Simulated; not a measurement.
## How far is this BeZn₃Se₄ from the hull?

All numbers below come from DFT PBE, scalar-relativistic, plane waves, PAW. All cells share a 420 eV cutoff and Γ-centred k meshes spaced at most about 0.3 Å⁻¹ (2π included). No spin polarisation.

Energies over the elements count from the elements' standard structures at the same level, with no fitted energy shifts.

These are static total energies at zero pressure. The reference form of Se is held partly by dispersion forces, which this level lacks.

The competitors are the elements and 3 reference phases of this chemical system (from databases or known types: BeSe, ZnSe, ZnSe2), relaxed at the same level; other known phases may be missing.

The candidate was reached from: Be and Zn ordered on zinc blende sites.

```cif
data_structure
_symmetry_space_group_name_H-M 'I-42m'
_symmetry_Int_Tables_number 121
_cell_length_a 5.5952
_cell_length_b 5.5952
_cell_length_c 11.1549
_cell_angle_alpha 90.000
_cell_angle_beta 90.000
_cell_angle_gamma 90.000
_cell_volume 349.22
loop_
_atom_site_label
_atom_site_type_symbol
_atom_site_symmetry_multiplicity
_atom_site_Wyckoff_symbol
_atom_site_fract_x
_atom_site_fract_y
_atom_site_fract_z
_atom_site_occupancy
Be1 Be 2 a 0.00000 0.00000 0.00000 1
Zn1 Zn 4 d 0.50000 0.00000 0.25000 1
Zn2 Zn 2 b 0.50000 0.50000 0.00000 1
Se1 Se 8 i 0.76713 0.23287 0.11796 1
```

Question: Where does it stand against these competitors?

Answer: Not stable. Its formation energy is -0.723 eV/atom. The lowest competing mixture at this composition is this:

| phase | space group | source | share of atoms | ΔE_f (eV/atom) |
| --- | --- | --- | --- | --- |
| BeSe | F-43m (No. 216) | COD | 0.2500 | -0.797 |
| ZnSe | F-43m (No. 216) | Materials Project | 0.7500 | -0.713 |

The mixture lies at -0.734 eV/atom, and the candidate lies 11 meV/atom above it. The candidate matches no cell in the subsets of the Crystallography Open Database and the Materials Project at hand. Such a margin is small enough for a metastable phase. Whether it is a true minimum wasn't tested by phonons.
